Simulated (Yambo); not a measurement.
CuCl2, 3 atoms in the cell. It takes space group Fm-3m (No. 225, cubic). The conventional cell has a = 6.088 Å, b = 6.088 Å, c = 6.088 Å, α = 90.00°, β = 90.00°, γ = 90.00°. Around Cu (site symmetry m-3m) lie 8 Cl at 2.64 Å. Cl (site symmetry -43m) has 4 Cu at 2.64 Å as nearest neighbours. Measurements of this composition are mostly on another form, of space group No. 12.

```yaml
Program: Yambo 5.3.0
Task: optical spectrum
Functional: LDA
Potentials_or_basis: PseudoDojo 0.4.1 SR LDA stringent
Cutoff: 1524 eV
Density_cutoff: 6095 eV
k_mesh: 6 × 6 × 6
Occupations: fermi-dirac, width 0.05 eV
Spin: no spin polarisation
k_mesh_of_the_self-consistent_run: 8 × 8 × 8
Form_of_the_LDA: PW92
Direction_of_the_field_or_of_q_to_0: z
Broadening: 0.1 eV
Kernel: none (independent particles)
Top_of_the_energy_range: 30 eV
Energy_points: 200
Correction_of_the_levels: none
Bands_in_the_response: 37
```

Potentials or basis: PseudoDojo 0.4.1 SR LDA stringent.

The run is started by

```console
$ OMP_NUM_THREADS=1 pw.x -in scf.in > scf.out
$ OMP_NUM_THREADS=1 pw.x -in nscf.in > nscf.out
$ cd tmp/pwscf.save; p2y; mv SAVE ../..; cd ../..
$ OMP_NUM_THREADS=1 yambo
$ OMP_NUM_THREADS=1 yambo -F optics3.in -J optics3 -C optics3_out
```

Hardware: 1 thread of Intel(R) Xeon(R) 6975P-C (Granite Rapids), on a shared host.

Task: Estimate the wall time of this run.

Result: It took 96 s on 1 thread of Intel(R) Xeon(R) 6975P-C (Granite Rapids), on a shared host.
